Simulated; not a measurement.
# ZrO2 (fluorite): other levels of theory at one geometry, part 2 of 3

Task: rerun one cell of ZrO2 (fluorite) with changes to the functional and spin–orbit coupling, and weigh what each level gives against its time.

DFT at several levels, plane waves, PAW. The steps go on from the part before.

### 3 r²SCAN

The input, input.yaml:

```yaml
crystal:
  lattice:
    - [0.0, 2.5579054395, 2.5579054395]
    - [2.5579054395, 0.0, 2.5579054395]
    - [2.5579054395, 2.5579054395, 0.0]
  atoms:
    - { symbol: Zr, position: [0.0, 0.0, 0.0] }
    - { symbol: O, position: [0.25, 0.25, 0.25] }
    - { symbol: O, position: [0.75, 0.75, 0.75] }
basis:
  ecutwfc: 500
  ecutrho_ratio: 4
kpoints:
  mp_grid: { grid: [12, 12, 12] }
hamiltonian:
  xc: r2scan
scf:
  occupations: { method: gaussian, width: 0.05 }
output:
  forces: true
  stress: true
  eigenvalues: true
  populations: true
  write_density: true
  write_potential: true
  elf: true
  volumetric_format: npy
```

Launch:

```console
$ dft run input.yaml --threads 2 --pin off --max-ram 2662MiB --backend cpu --events-out ev --progress --plain --runs-dir out
```

Log:

```text
Warning: RAYON_NUM_THREADS=2 ignored (pool sized by the plan → 2); use --threads N
Engine: dft, aarch64-unknown-linux-gnu
Pseudopotentials: kind: paw
Pseudopotential: Zr, paw, valence charge 12, recommended cutoff 500 eV (meta_gga), Zr.paw
Pseudopotential: O, paw, valence charge 6, recommended cutoff 500 eV (meta_gga), O.paw
Functional definition: r2SCAN
  parameter k0 = 0.174
  parameter k1 = 0.065
  parameter a1 = 4.9479
  exchange = r2scan_x(k0 = k0, k1 = k1, a1 = a1)
  correlation = r2scan_c
Crystal: 3 atoms, lattice volume = 33.472 Å³
Basis set: ecut = 500 eV, 869 PW (Γ), exchange–correlation on 108×108×108 points (64 copies of the dense FFT grid, shifted against one another)
Bands: 16, of which v1, the nominal top of the filled ones, is band 12 counted from 1 (11 counted from 0)
Symmetry: 48 space group operations
Space group: Fm-3m (ITA 225), of the structure as read, at distance tolerance 3.2e-5 Å
k-points: 72 of 1728
Non-local potential: Zr, projectors of the file, l = 0: 3, l = 1: 2, l = 2: 2, l = 3: 2
Non-local potential: O, projectors of the file, l = 0: 2, l = 1: 2, l = 2: 1
PAW form: soft (Blöchl's): semilocal exchange-correlation on the pseudo side does not see the compensation charge
PAW frozen core: Zr, regenerated for the run's functional (the file was generated under x = pbe(κ = 0.804, μ = 0.2195149727645171), c = pbe(β = 0.06672455060314922))
PAW frozen core: O, regenerated for the run's functional (the file was generated under x = pbe(κ = 0.804, μ = 0.2195149727645171), c = pbe(β = 0.06672455060314922))
PAW one-centre angular grid: Zr, 590 points (default); XC on 160 Gauss nodes
PAW one-centre angular grid: O, 302 points (default); XC on 160 Gauss nodes
Initial density: superposition of atomic densities (neutral atoms: chi_scale 0, normalization atom), corrected by the library's trained network
Initial wavefunctions: pseudopotential atomic-orbital guess
Functional: x = r2scan, c = r2scan; τ floored in thin density (d = 2e-4 eV/Å³)
SCF iter   1: F=—  HF=-5337.990712 eV  |F-HF|=—  |Δ(HF+E_count)|=         —  Δρ=1.64e-2  dr2=1.12e-1  dr2_τ=1.87e-1  ethr=1.77e-3  ⟨swp⟩=5.8  Hψ=5640  notcnv=0
preconditioner: auto → none  [insulator: Δε(μ)=4.194 eV  Ē_g=18.272 eV  σ=0.050 eV  W_gap=1.00  n_scr=14 (ndim 8)  ℏωp=30.1 eV  f_vac=0.027  D(μ)=0.00/eV (n_scr^D=0)  ε∞_Penn≈3.7]
SCF iter   2: F=—  HF=-5338.059844 eV  |F-HF|=—  |Δ(HF+E_count)|=   6.91e-2  Δρ=1.25e-2  dr2=3.06e-2  dr2_τ=1.10e-2  ethr=4.67e-4  ⟨swp⟩=2.6  Hψ=2632  notcnv=0
SCF iter   3: F=—  HF=-5338.052684 eV  |F-HF|=—  |Δ(HF+E_count)|=   7.16e-3  Δρ=3.33e-3  dr2=1.67e-3  dr2_τ=2.26e-4  ethr=1.27e-4  ⟨swp⟩=2.0  Hψ=1932  notcnv=0
SCF iter   4: F=—  HF=-5338.053037 eV  |F-HF|=—  |Δ(HF+E_count)|=   3.53e-4  Δρ=7.98e-4  dr2=8.37e-5  dr2_τ=1.99e-5  ethr=6.94e-6  ⟨swp⟩=2.9  Hψ=2022  notcnv=0
SCF iter   5: F=—  HF=-5338.053047 eV  |F-HF|=—  |Δ(HF+E_count)|=   9.27e-6  Δρ=9.31e-5  dr2=8.73e-7  dr2_τ=2.33e-7  ethr=3.49e-7  ⟨swp⟩=2.0  Hψ=1595  notcnv=0
SCF iter   6: F=-5338.053048 eV  HF=-5338.053048 eV  |F-HF|=1.02e-8  |Δ(HF+E_count)|=   1.30e-6  Δρ=1.27e-5  dr2=1.59e-8  dr2_τ=7.17e-9  ethr=4.17e-10  ⟨swp⟩=10.3  Hψ=8866  notcnv=0
SCF 1 converged in 6 iterations: F = -5338.053048 eV  dr2 = 1.59e-8
SCF converged after 6 iterations
Free energy (F): -5338.053048 eV
Harris-Foulkes:  -5338.053048 eV  (|F-HF|=1.02e-8)
Internal energy: -5338.053048 eV  (E = F + TS)
E sigma→0 (E₀):  -5338.053048 eV
Fermi energy:    13.512703 eV
--- Per-component energies (eV) ---
  E_band       = -86.340382
  E_kinetic    = 687.948662
  E_local      = -1151.284425  (includes V_loc(G=0)·N_el)
  E_nonlocal   = 169.212143
  E_hartree    = 380.216964
  E_xc         = -305.360463
  E_vxc        = -425.927274  (∫ρ·V_xc dr)
  E_paw        = -3289.336362  (= ΣΔE_a)
  E_vpaw       = -152.526575  (= ΣTr[D̂ρ^β])
  E_aug_tail   = 0.002081  (compensation charges beyond the density's cutoff)
  E_vtau       = 25.799736  (kinetic-family band-sum trace: ∫τ·v_τ [+ j·A + Jᵃ·Aᵃ] dr)
  E_ewald      = -1829.223026
  E_core_change = -0.228623  (= ΣΔE_core)
  E_smearing   = -0.000000  (= −TS)
  E_closure    = 0.000000  (closes the sum)
  Σ components = -5338.053048   (vs F -5338.053048, Δ=0.00e0)
--- Forces (eV/Å), atoms counted from 1 ---
  atom   1  Zr    -0.00000000     0.00000000     0.00000000
  atom   2  O     -0.00000000     0.00000000     0.00000000
  atom   3  O      0.00000000    -0.00000000     0.00000000
  max |Σ_I F_I| component: 3.47e-18 eV/Å
--- Stress (GPa, compression-positive) ---
       -3.874387       0.000000       0.000000
        0.000000      -3.874387       0.000000
        0.000000      -0.000000      -3.874387
  P = ⅓ Tr σ = -3.8744 GPa (-38.744 kbar)
--- Band table (eV; the first three rows and the last of 72) ---
  k-point 0: bands = ["-38.0679", "-15.1545", "-15.1545", "-15.1545", "-7.5291", "-5.0555", "6.3673", "6.3673", "6.3673", "11.0501", "11.0501", "11.0501", "15.4314", "15.4314", "18.6630", "21.3684"]
  k-point 1: bands = ["-38.0649", "-15.2057", "-15.1590", "-15.1590", "-7.4303", "-5.1249", "6.4359", "6.4359", "6.5553", "10.8783", "10.9253", "10.9253", "15.5592", "15.5592", "18.9024", "21.0986"]
  k-point 2: bands = ["-38.0566", "-15.3404", "-15.1713", "-15.1713", "-7.1710", "-5.2952", "6.6258", "6.6258", "7.0643", "10.4562", "10.6303", "10.6303", "15.8401", "15.8401", "19.2303", "20.7444"]
  k-point 71: bands = ["-38.0078", "-15.6191", "-15.6191", "-15.3224", "-5.8271", "-5.8271", "6.8644", "6.9447", "9.1992", "9.1992", "10.2357", "11.3859", "16.4336", "16.6118", "18.2881", "18.2881"]
--- Löwdin populations: 3 sites ---
  site symbol       q [e]
     0     Zr     10.4155
     1      O      6.7395
     2      O      6.7395
  spilling = 0.004394 (of n_electrons = 24.000000)
```

Wall time 3.5 s (2 threads of Arm Neoverse V1, shared host); peak memory 0.41 GiB.

In short: volume 11.157 Å³/atom, pressure -3.87 GPa, mesh gap 3.84 eV.

The maps below are laid out on this run's own conventional cell (a, b, c = 5.116, 5.116, 5.116 Å).

Density in a lattice plane of the grid's cell (edges 5.12 and 5.12 Å, at 0.250 of the third edge), which holds O.

Ten even steps from '0' (0.12 e/Å³) to '9' (7.08 e/Å³):
```
000000000000000000000000
000001110000000001110000
000013331000000013331000
000146864100000146864100
000258985200000258985200
000146864100000146864100
000013331000000013331000
000001110000000001110000
000000000000000000000000
000000000000000000000000
000000000000000000000000
000001110000000001110000
000013331000000013331000
000146864100000146864100
000258985200000258985200
000146864100000146864100
000013331000000013331000
000001110000000001110000
000000000000000000000000
000000000000000000000000
```
Columns run along the first of these edges and rows up along the second, over one cell in 24 and 20 even steps from the bottom left corner. Atoms in the plane (fractional): O at (0.25, 0.25), O at (0.75, 0.75), O at (0.25, 0.75), O at (0.75, 0.25).

ELF in the same plane.

Ten even steps from ' ' (0.04) to '@' (0.81):
```
      ..::------::..          ..::------::..    
    ::++##%%%%%%##++::      ::++##%%%%%%##++::  
  ..++%%@@@@@@@@@@%%++..  ..++%%@@@@@@@@@@%%++..
  ::##@@@@%%##%%@@@@##::  ::##@@@@%%##%%@@@@##::
  ::##@@@@**==**@@@@##::  ::##@@@@**==**@@@@##::
  ::##@@@@%%##%%@@@@##::  ::##@@@@%%##%%@@@@##::
  ..++%%@@@@@@@@@@%%++..  ..++%%@@@@@@@@@@%%++..
    ::++##%%%%%%##++::      ::++##%%%%%%##++::  
      ..::------::..          ..::------::..    
                                                
      ..::------::..          ..::------::..    
    ::++##%%%%%%##++::      ::++##%%%%%%##++::  
  ..++%%@@@@@@@@@@%%++..  ..++%%@@@@@@@@@@%%++..
  ::##@@@@%%##%%@@@@##::  ::##@@@@%%##%%@@@@##::
  ::##@@@@**==**@@@@##::  ::##@@@@**==**@@@@##::
  ::##@@@@%%##%%@@@@##::  ::##@@@@%%##%%@@@@##::
  ..++%%@@@@@@@@@@%%++..  ..++%%@@@@@@@@@@%%++..
    ::++##%%%%%%##++::      ::++##%%%%%%##++::  
      ..::------::..          ..::------::..    
                                                
```
Columns run along the first of these edges and rows up along the second, over one cell in 24 and 20 even steps from the bottom left corner. Atoms in the plane (fractional): O at (0.25, 0.25), O at (0.75, 0.75), O at (0.25, 0.75), O at (0.75, 0.25).

Both are smooth fields of the valence electrons: close to the nuclei they are not physical.

Outside the cores ELF peaks at 0.83 in the shell around O, 0.6 Å from O.

ELF in the plane through atom 1 (Zr) and two of its nearest O neighbours, 7.2 Å on a side, that atom in the middle and its first bond to the right.

Ten even steps from ' ' (0.00) to '@' (0.82):
```
@@@@##--..            ::**@@@@@@@@**..::%%@@@@@@**
==--::..      ..==++--....--**##++--    ..------::
==##@@%%**....++%%@@@@%%==..  ....        ::++##@@
@@%%**%%@@++::%%@@##%%@@@@++..          ::**@@@@##
@@##..++@@**::@@@@++==@@@@**::          ::##@@%%==
%%@@%%@@%%--..**@@@@@@@@%%--              ==%%@@@@
..==++++--......==****==::        ..----::..::++##
  ..::++##%%**--  ..--**####--  ..++%%@@%%**::....
  ==%%@@@@%%@@%%::--@@@@##@@@@--::%%@@%%@@@@%%--  
..**@@@@++++@@@@--++@@**  **@@++--@@@@++++@@@@**..
  --%%@@@@%%@@%%::--@@@@##@@@@--::%%@@%%@@@@%%==  
....::**%%@@%%++..  --####**--..  --**%%##++::..  
##++::..::----..        ::==****==......--++++==..
@@@@%%==              --%%@@@@@@@@**..--%%@@%%@@%%
==%%@@##::          ::**@@@@==++@@@@::**@@++..##@@
##@@@@**::          ..++@@@@%%##@@%%::++@@%%**%%@@
@@##++::        ....  ..==%%@@@@%%++....**%%@@##==
::------..    --++##**--....--++==..      ..::--==
**@@@@@@%%::..**@@@@@@@@**::            ..--##@@@@
```
Atoms in the plane (Å from the middle): O (0.7, -2.1), O (-2.2, 0.0), Zr (3.0, -2.1), O (2.2, 0.0), Zr (0.0, 0.0), O (-0.7, 2.1), Zr (-3.0, 2.1).

### 4 PBEsol

input.yaml: that of step 3 with these lines changed.

```diff
@@ -10,3 +10,3 @@
 basis:
-  ecutwfc: 500
+  ecutwfc: 420
   ecutrho_ratio: 4
@@ -15,3 +15,3 @@
 hamiltonian:
-  xc: r2scan
+  xc: pbesol
 scf:
@@ -23,5 +23 @@
   populations: true
-  write_density: true
-  write_potential: true
-  elf: true
-  volumetric_format: npy
```

Launch:

```console
$ dft run input.yaml --threads 2 --pin off --max-ram 2662MiB --backend cpu --events-out ev --progress --plain --runs-dir out
```

Log, cut to the lines that bear on the results:

```text
Warning: RAYON_NUM_THREADS=2 ignored (pool sized by the plan → 2); use --threads N
[...]
Pseudopotentials: kind: paw
Pseudopotential: Zr, paw, valence charge 12, recommended cutoff 420 eV (normal), Zr.paw
Pseudopotential: O, paw, valence charge 6, recommended cutoff 420 eV (normal), O.paw
Functional definition: PBEsol
[...]
Crystal: 3 atoms, lattice volume = 33.472 Å³
[...]
        0.000000      -0.000000      -7.285984
  P = ⅓ Tr σ = -7.2860 GPa (-72.860 kbar)
--- Band table (eV; the first three rows and the last of 72) ---
  k-point 0: bands = ["-36.2523", "-14.1070", "-14.1070", "-14.1070", "-6.3008", "-3.7423", "6.5731", "6.5731", "6.5731", "11.2326", "11.2326", "11.2326", "15.0164", "15.0164", "18.0266", "20.9820"]
[...]
--- Löwdin populations: 3 sites ---
  site symbol       q [e]
     0     Zr     10.5421
     1      O      6.6757
     2      O      6.6757
  spilling = 0.004441 (of n_electrons = 24.000000)
```

It took 1.4 s on 2 threads of Arm Neoverse V1, shared host; peak memory 0.31 GiB.

Read off: volume 11.157 Å³/atom, pressure -7.29 GPa, gap on the mesh 3.25 eV.

### 5 LDA

input.yaml: that of step 4 with these lines changed.

```diff
@@ -15,3 +15,3 @@
 hamiltonian:
-  xc: pbesol
+  xc: lda
 scf:
```

Launch:

```console
$ dft run input.yaml --threads 2 --pin off --max-ram 2662MiB --backend cpu --events-out ev --progress --plain --runs-dir out
```

Log, cut to the lines that bear on the results:

```text
Warning: RAYON_NUM_THREADS=2 ignored (pool sized by the plan → 2); use --threads N
[...]
Pseudopotentials: kind: paw
Pseudopotential: Zr, paw, valence charge 12, recommended cutoff 420 eV (normal), Zr.paw
Pseudopotential: O, paw, valence charge 6, recommended cutoff 420 eV (normal), O.paw
Functional definition: SPW92
[...]
Crystal: 3 atoms, lattice volume = 33.472 Å³
Basis set: ecut = 420 eV, 645 PW (Γ)
[...]
        0.000000       0.000000     -12.861378
  P = ⅓ Tr σ = -12.8614 GPa (-128.614 kbar)
--- Band table (eV; the first three rows and the last of 72) ---
  k-point 0: bands = ["-36.4116", "-14.2898", "-14.2898", "-14.2898", "-6.3317", "-3.7133", "6.3471", "6.3471", "6.3471", "11.0014", "11.0014", "11.0014", "14.7454", "14.7454", "17.7990", "20.7503"]
[...]
--- Löwdin populations: 3 sites ---
  site symbol       q [e]
     0     Zr     10.5556
     1      O      6.6690
     2      O      6.6690
  spilling = 0.004434 (of n_electrons = 24.000000)
```

Wall time 1.3 s (2 threads of Arm Neoverse V1, shared host); peak memory 0.31 GiB.

Result: volume 11.157 Å³/atom, pressure -12.86 GPa, mesh gap 3.21 eV.

[end of part 2 of 3]
